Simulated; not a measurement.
Computed with DFT PBE, scalar-relativistic, plane waves, PAW. All cells share a 420 eV cutoff and Γ-centred k meshes spaced at most about 0.3 Å⁻¹ (about 0.25 or finer for metals, 2π included). No spin polarisation.

Each guess is relaxed in cell and atoms at zero pressure, on a coarse mesh first where it starts far from rest and then on a converged one. The steps can't lower the symmetry of the start, but it can rise. Energies are static (0 K, no zero-point motion).

Two unrelaxed guesses for Zr4H:

Guess 1.

```xyz
5
Lattice="4.4969 0.0000 0.0000 0.0000 4.4969 0.0000 0.0000 0.0000 3.2949" Properties=species:S:1:pos:R:3 pbc="T T T"
Zr    3.0291    3.5498    0.0000
Zr    1.4678    0.9471    0.0000
Zr    0.9471    3.0291    0.0000
Zr    3.5498    1.4678    0.0000
H     0.0000    0.0000    1.6475
```

Guess 2.

```xyz
5
Lattice="-2.6417 2.6417 2.6417 2.6417 -2.6417 2.6417 2.6417 2.6417 -2.6417" Properties=species:S:1:pos:R:3 pbc="T T T"
Zr    1.3208    1.3208   -1.3208
Zr    1.3208   -1.3208    1.3208
Zr   -1.3208    1.3208    1.3208
Zr    1.3208    1.3208    1.3208
H     0.0000    0.0000    0.0000
```

Question: Where do they end, and which end is lower?

Answer: Guess 1 ends lower, by 185 meV/atom. Guess 1: P4/m at 13.3 Å³/atom → P4/m at 19.8 Å³/atom; Guess 2: Im-3m at 14.7 Å³/atom → Im-3m at 19.8 Å³/atom. Counting Zr atoms around H (those within 1.25 times the shortest such distance or 1.15 times the sum of covalent radii, 1.27 where that leaves under three), the end of guess 1 and the end of guess 2 both have H 8. End of guess 1. Conventional cell: a = 5.757 Å, c = 2.982 Å. Around Zr lie 2 H at 2.57 Å and 7 Zr at 2.95–3.01 Å; H has 8 Zr at 2.57 Å and 2 H at 2.98 Å. End of guess 2. Conventional cell: a = 5.831 Å. Zr has 2 H at 2.52 Å and 6 Zr at 2.92 Å; H has 8 Zr at 2.52 Å.

Cells without such a test can be saddle points. Shaken at random and relaxed again, the end of guess 2 falls into a cell with space group Amm2 (No. 38), 0.71 eV/atom lower and the lowest form computed, so it is a saddle point or a shallow minimum. Even the lowest of the cells shown lies +0.43 eV/atom against the elements. With hydrogen, zero-point motion can shift such differences by 10 meV/atom or more. Some structure types and database cells were kept out of the candidates from the start, so a known form may be missing.
